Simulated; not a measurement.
Theory: DFT PBE, scalar-relativistic, plane waves, PAW. Settings: cutoff 420 eV, Γ-centred meshes spaced at most about 0.3 Å⁻¹, and about 0.25 Å⁻¹ or finer for metals (2π included), Gaussian smearing. No spin polarisation.

These are static total energies at zero pressure.

Two forms of Si4N were relaxed alike.

A.

```xyz
10
Lattice="2.7652 0.0000 0.0000 -0.9721 5.6384 0.0000 -0.3709 -1.1980 9.0421" Properties=species:S:1:pos:R:3 pbc="T T T"
Si    0.6574    0.4788    1.9397
Si   -0.5069    3.4961    0.7026
Si    0.5118    1.9969    3.9677
Si   -0.5655    3.9504    3.0062
Si    0.0658   -0.2564    5.0398
Si    1.0131    3.0795    6.1173
Si    0.6694    0.9506    7.2904
Si    0.5711    4.4686    8.0132
N    -0.4427    5.2901    0.1127
N     0.5031    1.5664    9.0209
```

B.

```xyz
10
Lattice="-3.8294 3.8294 2.6126 3.8294 -3.8294 2.6126 3.8294 3.8294 -2.6126" Properties=species:S:1:pos:R:3 pbc="T T T"
Si   -0.6458    2.3976    2.3752
Si    1.4318   -0.6458    1.0689
Si    4.4752    1.4318   -0.2374
Si    3.1836    2.3976    1.5437
Si    2.3976    0.6458    2.8501
Si    1.4318    3.1836    0.2374
Si    2.3976    4.4752   -1.5437
Si    0.6458    1.4318    4.1564
N     0.0000    3.8294    1.3063
N     0.0000    0.0000    0.0000
```

**Question.** Which form is favoured at zero pressure, and by what margin per atom?

**Answer.** B is lower, by 58 meV/atom. A has space group P1 (No. 1), 14.1 Å³/atom and no gap on its mesh; B has space group I4_1/a (No. 88), 15.3 Å³/atom and no gap. Counting Si atoms around N (those within 1.25 times the shortest such distance or 1.15 times the sum of covalent radii, 1.27 where that leaves under three; a slash parts the counts of unlike sites), A has N 3/4 and B has N 4. A holds Si–Si nets (shortest 2.35 Å); B holds Si–Si bonds in all directions (shortest 2.32 Å). The lower one is the more open, so pressure narrows the difference. Even the lower one lies +0.03 eV/atom against the reference forms of the elements (uncorrected), a margin that errors in the energy of the gaseous reference can exceed. Origin: A, invented, then shaken at random and relaxed again; B, invented. The lowest form computed isn't among them: it has space group P-1 (No. 2), 15.2 Å³/atom and lies 41 meV/atom below the best shown.

Cells relaxed within their symmetry can be saddle points. Some structure types and database cells were kept out of the candidates from the start, so a known form may be missing.
